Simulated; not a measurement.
An input:

```yaml
crystal:
  lattice:
    - [0.0, 2.3241357468, 2.3241357468]
    - [2.3241357468, 0.0, 2.3241357468]
    - [2.3241357468, 2.3241357468, 0.0]
  atoms:
    - { symbol: Ni, position: [0.0, 0.0, 0.0], spin: -0.569, spin_axis: [0, 0, 1] }
    - { symbol: Ni, position: [0.5, 0.5, 0.5], spin: -0.569, spin_axis: [0, 0, 1] }
hamiltonian:
  xc: pbe
  pseudopotentials:
    kind: paw_fr
    paw:
      Ni: "pseudopotentials/Ni.paw"
basis:
  ecutwfc: 420
  fft_grid_basis: typed
kpoints:
  mp_grid: { grid: [12, 12, 12], shift: [0, 0, 0] }
magnetization:
  noncollinear: true
  spin_orbit: true
scf:
  occupations: { method: fermi_dirac, width: 0.05 }
```

Terminal output

```
Engine: dft, x86_64-unknown-linux-gnu
Pseudopotentials: kind: paw_fr
Pseudopotential: Ni, paw_fr, valence charge 18, recommended cutoff 420 eV (normal) 
Functional definition: PBE
  parameter kappa = 0.804
  parameter beta = 0.06672455060314922
  exchange = pbe_x(kappa = kappa, mu = beta*pi^2/3)
  correlation = pbe_c(beta = beta)
Crystal: 2 atoms, lattice volume = 25.108 Å³
Basis set: ecut = 420 eV, 531 PW (Γ)
Bands: 44, of which v1, the nominal top of the filled ones, is band 36 counted from 1 (35 counted from 0)
Symmetry: 16 space group operations + 16 with time reversal
Magnetic group: BNS 123.345 (UNI 1005), of the structure as read, at distance tolerance 2.9e-5 Å
k-points: 163 of 1728 (time reversal used)
Projection manifold: j_resolved (fully-relativistic pseudo-atomic orbitals)
Non-local potential: Ni, projectors of the file, l = 0: 3, l = 1: 4, l = 2: 6, l = 3: 2
PAW form: soft (Blöchl's): semilocal exchange-correlation on the pseudo side does not see the compensation charge
PAW one-centre angular grid: Ni, 590 points (default); XC on 64 Gauss nodes
Initial density: superposition of atomic densities (chi_scale 0.1, normalization cell)
Starting moments: Σ|m| = 1.138 μB on 2 of 2 sites
Initial wavefunctions: pseudopotential atomic-orbital guess
Functional: x = pbe(κ = 0.804, μ = 0.2195149727645171), c = pbe(β = 0.06672455060314922)
SCF iter   1: F=—  HF=-11678.825390 eV  |F-HF|=—  |Δ(HF+E_count)|=         —  Δρ=9.26e-2  dr2=1.28e0  dr2_m=3.97e-3  ethr=3.10e-3  |M|=9.71e-1 ∫|m|=9.82e-1 μB  |m|>n=0.0e0 m-floor=0.0e0 τ_xc=0.0e0 mc-row=0.0e0  β_m=0.30  ⟨swp⟩=7.7  Hψ=34348  notcnv=0  defer=26
spin=Noncollinear: Kerker preconditioning applied to the charge; magnetization (m_x, m_y, m_z) channels mix plain (no charge-response kernel on spin).
SCF iter   2: F=—  HF=-11678.700322 eV  |F-HF|=—  |Δ(HF+E_count)|=   1.25e-1  Δρ=2.58e-2  dr2=1.17e-1  dr2_m=4.49e-3  ethr=3.10e-3  |M|=1.00e0 ∫|m|=1.02e0 μB  |m|>n=0.0e0 m-floor=0.0e0 τ_xc=5.4e-5 mc-row=0.0e0  β_m=0.30  ⟨swp⟩=3.0  Hψ=12360  notcnv=0  defer=305
SCF iter   3: F=—  HF=-11678.682051 eV  |F-HF|=—  |Δ(HF+E_count)|=   1.83e-2  Δρ=1.76e-2  dr2=6.41e-2  dr2_m=3.44e-3  ethr=3.26e-4  |M|=1.01e0 ∫|m|=1.04e0 μB  |m|>n=0.0e0 m-floor=0.0e0 τ_xc=1.0e-4 mc-row=0.0e0  β_m=1.00  ⟨swp⟩=2.1  Hψ=7738  notcnv=0  defer=305
SCF iter   4: F=—  HF=-11678.645334 eV  |F-HF|=—  |Δ(HF+E_count)|=   3.67e-2  Δρ=1.36e-2  dr2=1.67e-2  dr2_m=1.56e-3  ethr=1.78e-4  |M|=1.02e0 ∫|m|=1.07e0 μB  |m|>n=0.0e0 m-floor=0.0e0 τ_xc=1.2e-4 mc-row=0.0e0  β_m=1.00  ⟨swp⟩=2.1  Hψ=11087  notcnv=0  defer=305
SCF iter   5: F=—  HF=-11678.655057 eV  |F-HF|=—  |Δ(HF+E_count)|=   9.72e-3  Δρ=1.05e-2  dr2=1.16e-2  dr2_m=2.02e-4  ethr=4.64e-5  |M|=1.03e0 ∫|m|=1.09e0 μB  |m|>n=0.0e0 m-floor=0.0e0 τ_xc=1.5e-4 mc-row=0.0e0  β_m=1.00  ⟨swp⟩=2.1  Hψ=9054  notcnv=0  defer=301
SCF iter   6: F=—  HF=-11678.660322 eV  |F-HF|=—  |Δ(HF+E_count)|=   5.26e-3  Δρ=1.80e-3  dr2=5.14e-4  dr2_m=3.70e-5  ethr=3.22e-5  |M|=1.03e0 ∫|m|=1.09e0 μB  |m|>n=0.0e0 m-floor=0.0e0 τ_xc=1.8e-4 mc-row=0.0e0  β_m=0.30  ⟨swp⟩=2.1  Hψ=11053  notcnv=0  defer=301
Mixer restart at iter 6: flushing history
spin-set hold released at iteration 6 (site moments contracting): the magnetisation degrees of freedom join the quasi-Newton model from the next iteration; the mixer history was flushed
SCF iter   7: F=—  HF=-11678.661292 eV  |F-HF|=—  |Δ(HF+E_count)|=   9.71e-4  Δρ=1.35e-3  dr2=2.35e-4  dr2_m=1.06e-4  ethr=1.43e-6  |M|=1.03e0 ∫|m|=1.10e0 μB  |m|>n=0.0e0 m-floor=0.0e0 τ_xc=1.9e-4 mc-row=0.0e0  β_m=0.65  ⟨swp⟩=2.2  Hψ=10593  notcnv=0  defer=301
SCF iter   8: F=—  HF=-11678.662580 eV  |F-HF|=—  |Δ(HF+E_count)|=   1.29e-3  Δρ=1.95e-3  dr2=6.51e-5  dr2_m=2.18e-4  ethr=6.53e-7  |M|=1.05e0 ∫|m|=1.12e0 μB  |m|>n=0.0e0 m-floor=0.0e0 τ_xc=2.4e-4 mc-row=0.0e0  β_m=0.82  ⟨swp⟩=2.0  Hψ=13256  notcnv=0  defer=301
SCF iter   9: F=—  HF=-11678.662702 eV  |F-HF|=—  |Δ(HF+E_count)|=   1.23e-4  Δρ=1.96e-3  dr2=4.94e-4  dr2_m=2.46e-5  ethr=1.81e-7  |M|=1.06e0 ∫|m|=1.13e0 μB  |m|>n=0.0e0 m-floor=0.0e0 τ_xc=2.5e-4 mc-row=0.0e0  β_m=0.63  ⟨swp⟩=2.3  Hψ=12998  notcnv=0  defer=298
SCF iter  10: F=—  HF=-11678.662609 eV  |F-HF|=—  |Δ(HF+E_count)|=   9.35e-5  Δρ=4.19e-4  dr2=7.79e-6  dr2_m=1.01e-5  ethr=1.81e-7  |M|=1.06e0 ∫|m|=1.14e0 μB  |m|>n=0.0e0 m-floor=0.0e0 τ_xc=2.6e-4 mc-row=0.0e0  β_m=0.81  ⟨swp⟩=2.0  Hψ=12753  notcnv=0  defer=296
SCF iter  11: F=—  HF=-11678.662632 eV  |F-HF|=—  |Δ(HF+E_count)|=   2.31e-5  Δρ=5.41e-4  dr2=3.97e-5  dr2_m=2.28e-6  ethr=2.16e-8  |M|=1.07e0 ∫|m|=1.14e0 μB  |m|>n=0.0e0 m-floor=0.0e0 τ_xc=2.5e-4 mc-row=0.0e0  β_m=0.91  ⟨swp⟩=2.1  Hψ=12536  notcnv=0  defer=296
SCF iter  12: F=—  HF=-11678.662628 eV  |F-HF|=—  |Δ(HF+E_count)|=   4.06e-6  Δρ=6.14e-5  dr2=4.17e-7  dr2_m=2.94e-8  ethr=2.16e-8  |M|=1.07e0 ∫|m|=1.14e0 μB  |m|>n=0.0e0 m-floor=0.0e0 τ_xc=2.5e-4 mc-row=0.0e0  β_m=0.95  ⟨swp⟩=2.0  Hψ=12126  notcnv=0  defer=296
SCF iter  13: F=—  HF=-11678.662628 eV  |F-HF|=—  |Δ(HF+E_count)|=   2.73e-7  Δρ=2.33e-5  dr2=6.30e-8  dr2_m=2.02e-8  ethr=2.78e-10  |M|=1.07e0 ∫|m|=1.14e0 μB  |m|>n=0.0e0 m-floor=0.0e0 τ_xc=2.5e-4 mc-row=0.0e0  β_m=0.98  ⟨swp⟩=2.0  Hψ=21250  notcnv=0
SCF iter  14: F=-11678.662628 eV  HF=-11678.662628 eV  |F-HF|=2.04e-9  |Δ(HF+E_count)|=   1.15e-8  Δρ=5.61e-6  dr2=4.05e-9  dr2_m=3.90e-10  ethr=1.75e-10  |M|=1.07e0 ∫|m|=1.14e0 μB  |m|>n=0.0e0 m-floor=0.0e0 τ_xc=2.5e-4 mc-row=0.0e0  ⟨swp⟩=3.0  Hψ=17822  notcnv=0
SCF 1 converged in 14 iterations: F = -11678.662628 eV  dr2 = 4.05e-9
SCF converged after 14 iterations
Magnetization: |M| = 1.0675 μB,  M = (+0.0000, +0.0000, -1.0675) μB
Absolute magnetization: 1.1419 μB (∫|m|, with the PAW one-centre terms)
  site 0: m = (+0.0000, +0.0000, -0.5499) μB, |m| = 0.5499 μB  (R = 0.96 Å)
  site 1: m = (+0.0000, +0.0000, -0.5499) μB, |m| = 0.5499 μB  (R = 0.96 Å)
Free energy (F): -11678.662628 eV
Harris-Foulkes:  -11678.662628 eV  (|F-HF|=2.04e-9)
Internal energy: -11678.630648 eV  (E = F + TS)
E sigma→0 (E₀):  -11678.646638 eV
Entropy (-TS):   -0.031980 eV (-15.990 meV/atom)
Fermi energy:    15.132422 eV
--- Per-component energies (eV) ---
  E_band       = -669.054601
  E_kinetic    = 564.841826
  E_local      = -7549.827053  (includes V_loc(G=0)·N_el)
  E_nonlocal   = 1277.401612
  E_hartree    = 3157.488765
  E_xc         = -167.672517
  E_vxc        = -216.072403  (∫ρ·V_xc dr)
  E_paw        = -3265.255081  (= ΣΔE_a)
  E_vpaw       = -1060.382978  (= ΣTr[D̂ρ^β])
  E_aug_tail   = 0.001117  (compensation charges beyond the density's cutoff)
  E_ewald      = -5695.609317
  E_smearing   = -0.031980  (= −TS)
  E_closure    = 0.000000  (closes the sum)
  Σ components = -11678.662628   (vs F -11678.662628, Δ=0.00e0)
```

Timing: the run behind this (2 atoms in its input) took 76 s (wall time) on one thread (processor not recorded). The program was a development build.
